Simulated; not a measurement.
Method: DFT PBE, scalar-relativistic, plane waves, PAW. All cells share a 420 eV cutoff and Γ-centred k meshes spaced about 0.3 Å⁻¹ or finer (0.25 for metals, 2π included). No spin polarisation.

All energies are static (0 K, no zero-point motion).

Two relaxed structures of ZnCdTeS4:

A.

```
Zn Cd Te S
1.0
    -2.90438    2.90438    5.54537
     2.90438   -2.90438    5.54537
     2.90438    2.90438   -5.54537
Zn Cd Te S
1 1 1 4
Direct
  0.25000 0.75000 0.50000
  0.00000 0.00000 0.00000
  0.50000 0.50000 0.00000
  0.60717 0.61341 0.50234
  0.89516 0.39283 0.00623
  0.11107 0.10484 0.49766
  0.38659 0.88893 0.99377
```

B.

```
Zn Cd Te S
1.0
     3.95727    0.00000    0.00000
    -1.97864    3.42710    0.00000
     0.00000    0.00000   11.78510
Zn Cd Te S
1 1 1 4
Direct
  0.33333 0.66667 0.04887
  0.66667 0.33333 0.33879
  0.33333 0.66667 0.65673
  0.66667 0.33333 0.77985
  0.33333 0.66667 0.25638
  0.00000 0.00000 0.99454
  0.00000 0.00000 0.52184
```

**Question.** Which would you expect to be lower, and how large is the difference?

**Answer.** B is lower, by 34 meV/atom. A has space group I-4 (No. 82), 26.7 Å³/atom and a gap of 0.98 eV on its mesh; B has space group P3m1 (No. 156), 22.8 Å³/atom and no gap. Counting S atoms around Cd, Te and Zn (those within 1.25 times the shortest such distance or 1.15 times the sum of covalent radii, 1.27 where that leaves under three), A has Zn 4, Cd 4, Te 4 and B has Zn 4, Cd 3, Te 6. Both come from trial cells of a structure search, whose lowest cell (Imma, 23.1 Å³/atom) lies 38 meV/atom below the lower of the two.

No dispersion correction is applied, so the spacing and binding between layers, chains or molecules are poorly described (P3m1), and this can change margins and order among such cells. These runs have no spin–orbit coupling, which can matter for Te. Kohn–Sham gaps at this level usually fall short of measured ones. The missing spin–orbit coupling can work the other way here. The zero gap of P3m1 may come from the functional, which often closes small gaps. With atoms moved at random, B (by 22 meV/atom) fell into a lower structure. A had no clear such test and can be a saddle point. Some candidate types were left out of the draw beforehand, so a known form may be missing.

Time and hardware: 3 of the runs behind this (PBE cell relaxation; inputs of 7 to 14 atoms) took 4.4 to 7.8 min of wall time each, on one thread of Arm Neoverse V2. Launch command: `dft run input.yaml --threads 1 --pin off --max-ram 2560MiB --backend cpu --events-out ev --progress --plain --runs-dir out`. The hosts were shared with other jobs. The program was a development build.
